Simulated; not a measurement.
**Polymorphs of Hf2TaO3**

These are results of DFT PBE, scalar-relativistic, plane waves, PAW, not measurements. Settings: cutoff 420 eV, Γ-centred meshes spaced at most about 0.3 Å⁻¹, and about 0.25 Å⁻¹ or finer for metals (2π included), Gaussian smearing. No spin polarisation.

Energies over the elements count from the elements' standard structures at the same level (O₂ as a molecule), with no fitted energy shifts.

These are static total energies at zero pressure. Only the structures computed here compete, so a lower one can exist. Spin–orbit coupling, which can matter for Hf and Ta, is left out. In P4mm, P-4m2, R-3m, P6/mmm an odd number of electrons in the primitive cell allows no gap without spin; a larger cell or a magnetic state could open one. A magnetic state wasn't ruled out in cells without spin, among them P4mm, P-4m2, R-3m, P6/mmm.

Invented guesses were relaxed alike, and ends that match in structure were merged. ΔE counts from the first row. Coordination counts O atoms around Hf and Ta (those within 1.25 times the shortest such distance or 1.15 times the sum of covalent radii, 1.27 where that leaves under three; a plus sign parts nearer from farther groups; the shortest distance is added where it exceeds 1.18 times the sum of covalent radii; a slash parts the counts of unlike sites). The ends were matched against large subsets of the Crystallography Open Database and the Materials Project, so a missing match doesn't prove that a structure is unreported.

```json
{"#": "1", "reached from": "Dy2CuAg3 type (P4mm)", "type and space group": "P4mm (No. 99)", "atoms": "6", "Å³/atom": "12.9", "coordination": "Hf 5/5+1, Ta 4", "ΔE (meV/atom)": "0", "gap on mesh (eV)": "0.00", "in databases": "no match"}
{"#": "2", "reached from": "Hf2GaSb3 type (P-4m2)", "type and space group": "P-4m2 (No. 115)", "atoms": "6", "Å³/atom": "13.3", "coordination": "Hf 5, Ta 4", "ΔE (meV/atom)": "204", "gap on mesh (eV)": "0.00", "in databases": "no match"}
{"#": "3", "reached from": "Ce2Fe3Rh type (R-3m)", "type and space group": "R-3m (No. 166)", "atoms": "6", "Å³/atom": "15.5", "coordination": "Hf 3, Ta 6", "ΔE (meV/atom)": "513", "gap on mesh (eV)": "0.00", "in databases": "no match"}
{"#": "4", "reached from": "random cell", "type and space group": "P6/mmm (No. 191)", "atoms": "6", "Å³/atom": "21.6", "coordination": "Hf 6 from 3.7 Å, Ta 6", "ΔE (meV/atom)": "2408", "gap on mesh (eV)": "0.00", "in databases": "no match"}
```

The lowest: Space group P4mm (No. 99), tetragonal, a = 3.008 Å, c = 8.574 Å. Hf on its first site is surrounded by 1 O at 2.12 Å, 4 O at 2.30 Å, 1 O at 2.62 Å, 4 Hf at 3.01 Å and 4 Ta at 3.36 Å; Hf on its second site has 5 O at 2.19–2.27 Å, 1 Ta at 2.81 Å and 4 Hf at 3.01 Å; Ta has 4 O at 2.18 Å, 1 Hf at 2.81 Å, 4 Ta at 3.01 Å and 4 Hf at 3.36 Å; O on its first site has 4 Hf at 2.19 Å and 1 Hf at 2.62 Å; around O on its second site lie 1 Hf at 2.12 Å and 4 Ta at 2.18 Å; 1 more site not described. Its energy over the elements is −1.99 eV/atom. Whether it is stable depends on the other phases of the system, which aren't compared here. An observed structure of this formula, if there is one, may be missing.

```cif
data_structure
_symmetry_space_group_name_H-M 'P4mm'
_symmetry_Int_Tables_number 99
_cell_length_a 3.0075
_cell_length_b 3.0075
_cell_length_c 8.5737
_cell_angle_alpha 90.000
_cell_angle_beta 90.000
_cell_angle_gamma 90.000
_cell_volume 77.55
loop_
_atom_site_label
_atom_site_type_symbol
_atom_site_symmetry_multiplicity
_atom_site_Wyckoff_symbol
_atom_site_fract_x
_atom_site_fract_y
_atom_site_fract_z
_atom_site_occupancy
Hf1 Hf 1 a 0.00000 0.00000 0.95400 1
Hf2 Hf 1 b 0.50000 0.50000 0.58625 1
Ta1 Ta 1 b 0.50000 0.50000 0.25800 1
O1 O 1 a 0.00000 0.00000 0.64891 1
O2 O 1 a 0.00000 0.00000 0.20170 1
O3 O 1 b 0.50000 0.50000 0.85114 1
```

The second: Space group P-4m2 (No. 115), tetragonal, a = 3.010 Å, c = 8.822 Å. Hf has 5 O at 2.24–2.30 Å, 4 Hf at 3.01 Å, 2 O at 3.28 Å and 2 Ta at 3.28 Å; around Ta lie 4 O at 2.13 Å, 4 Ta at 3.01 Å and 4 Hf at 3.28 Å; O on a site of symmetry 2mm has 5 Hf at 2.24–2.30 Å; O on a site of symmetry -4m2 has 4 Ta at 2.13 Å. Counting O atoms around Hf and Ta, the first has Hf 5/5+1, Ta 4 and the second has Hf 5, Ta 4. Cells relaxed within their symmetry can be saddle points.

Space group P-4m2 (No. 115). a = 3.010 Å, b = 3.010 Å, c = 8.822 Å, α = 90.00°, β = 90.00°, γ = 90.00°
```csv
atom,site,symmetry,x,y,z
Hf,2g,2mm.,0.5000,0.0000,0.6694
Ta,1b,-4m2,0.5000,0.5000,0.0000
O,2g,2mm.,0.5000,0.0000,0.4083
O,1a,-4m2,0.0000,0.0000,0.0000
```

Some candidate types were left out of the draw beforehand, so a known form may be missing.
